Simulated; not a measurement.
The calculation used DFT PBE, scalar-relativistic, plane waves, PAW. Cutoff 420 eV, Γ-centred meshes of about 0.25 Å⁻¹ or finer for metals and 0.3 Å⁻¹ for insulators (2π included), Gaussian smearing. No spin polarisation.

Temperature and zero-point effects are left out.

Two forms of As₂Se were relaxed alike.

A.

```cif
data_structure
_symmetry_space_group_name_H-M 'Pmmn:1'
_symmetry_Int_Tables_number 59
_cell_length_a 3.7551
_cell_length_b 9.8215
_cell_length_c 4.9205
_cell_angle_alpha 90.000
_cell_angle_beta 90.000
_cell_angle_gamma 90.000
_cell_volume 181.47
loop_
_atom_site_label
_atom_site_type_symbol
_atom_site_symmetry_multiplicity
_atom_site_Wyckoff_symbol
_atom_site_fract_x
_atom_site_fract_y
_atom_site_fract_z
_atom_site_occupancy
As1 As 4 e 0.50000 0.31476 0.88397 1
Se1 Se 2 a 0.50000 0.50000 0.20987 1
```

B.

```cif
data_structure
_symmetry_space_group_name_H-M 'P-3m1'
_symmetry_Int_Tables_number 164
_cell_length_a 3.7857
_cell_length_b 3.7857
_cell_length_c 17.4734
_cell_angle_alpha 90.000
_cell_angle_beta 90.000
_cell_angle_gamma 120.000
_cell_volume 216.87
loop_
_atom_site_label
_atom_site_type_symbol
_atom_site_symmetry_multiplicity
_atom_site_Wyckoff_symbol
_atom_site_fract_x
_atom_site_fract_y
_atom_site_fract_z
_atom_site_occupancy
As1 As 2 c 0.00000 0.00000 0.64217 1
As2 As 2 d 0.66667 0.33333 0.56685 1
As3 As 2 d 0.66667 0.33333 0.89890 1
Se1 Se 2 d 0.33333 0.66667 0.81468 1
Se2 Se 1 a 0.00000 0.00000 0.00000 1
```

Question: Which is lower in energy, and by how much?

Answer: B is lower, by 37 meV/atom. A has space group Pmmn (No. 59), 30.2 Å³/atom and no gap on its mesh; B has space group P-3m1 (No. 164), 24.1 Å³/atom and no gap. Counting Se atoms around As (those within 1.25 times the shortest such distance or 1.15 times the sum of covalent radii; the shortest distance is added where it is long for a bond; a slash parts the counts of unlike sites), A has As 1 and B has As 3 from 3.7 Å/3 from 4.9 Å/6. A holds As–As chains (shortest 2.54 Å); B holds As–As nets (shortest 2.55 Å). Both come from trial cells of a structure search.

Weakly bound directions are ill-defined at this level, which has no dispersion term (Pmmn, P-3m1), and this can change margins and order among such cells. The zero gap of Pmmn, P-3m1 may come from the functional, which often closes small gaps, or the cell may be a true semimetal. With atoms moved at random, B came back. A had no clear such test and can be a saddle point.

Cost: of two of the runs behind this (PBE cell relaxation; inputs of 6 to 9 atoms), the shorter took 12 min of wall time and the longer 13 min, on one thread of Intel Xeon at 2.5 GHz (Skylake/Cascade Lake). Launch command: `dft run input.yaml --threads 1 --pin off --max-ram 2560MiB --backend cpu --events-out ev --progress --plain --runs-dir out`. The hosts were shared, and the program was a development build.
